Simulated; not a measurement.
Theory: DFT PBE, scalar-relativistic, plane waves, PAW. All cells share a 420 eV cutoff and Γ-centred k meshes spaced at most about 0.3 Å⁻¹ (about 0.25 or finer for metals, 2π included). No spin polarisation.

Each guess is relaxed in cell and atoms at zero pressure, on a coarse mesh first where it starts far from rest and then on a converged one. The steps can't lower the symmetry of the start, but it can rise. Energies are static (0 K, no zero-point motion).

Two unrelaxed guesses for SbSeBr3:

A.

Space group R3m:H (No. 160). a = 7.567 Å, b = 7.567 Å, c = 9.270 Å, α = 90.00°, β = 90.00°, γ = 120.00°
```json
{"atom": "Sb", "site": "3a", "symmetry": "3m", "x": "0.0000", "y": "0.0000", "z": "0.0095"}
{"atom": "Se", "site": "3a", "symmetry": "3m", "x": "0.0000", "y": "0.0000", "z": "0.5119"}
{"atom": "Br", "site": "9b", "symmetry": ".m", "x": "0.1668", "y": "0.8332", "z": "0.3458"}
```

B.

Space group Pm-3m (No. 221). a = 5.632 Å, b = 5.632 Å, c = 5.632 Å, α = 90.00°, β = 90.00°, γ = 90.00°
```
atom  site  symmetry       x       y       z
  Sb    1a      m-3m  0.0000  0.0000  0.0000
  Se    1b      m-3m  0.5000  0.5000  0.5000
  Br    3c    4/mm.m  0.5000  0.0000  0.5000
```

Question: Do they relax into the same structure? If not, which is lower?

Answer: No. A ends lower, by 0.63 eV/atom. A: R3m at 30.6 Å³/atom → R3m at 62.4 Å³/atom; B: Pm-3m at 35.7 Å³/atom → Pm-3m (cubic perovskite type) at 30.8 Å³/atom. The shortest distance is 2.48 Å (Sb–Se) in the end of A and 2.68 Å (Se–Br) in the end of B. End of A. Conventional cell: a = 9.372 Å, c = 12.306 Å. Sb has 1 Se at 2.48 Å and 3 Br at 2.56 Å; Se is surrounded by 1 Sb at 2.48 Å and 3 Br at 3.10 Å; Br is surrounded by 1 Sb at 2.56 Å and 1 Se at 3.10 Å. End of B. Conventional cell: a = 5.363 Å. Around Sb lie 12 Br at 3.79 Å (long contacts); Se is surrounded by 6 Br at 2.68 Å; Br has 2 Se at 2.68 Å, 4 Sb at 3.79 Å and 8 Br at 3.79 Å.

Ends held by symmetry can be saddle points. Spin–orbit coupling, which can matter for Sb, is left out.
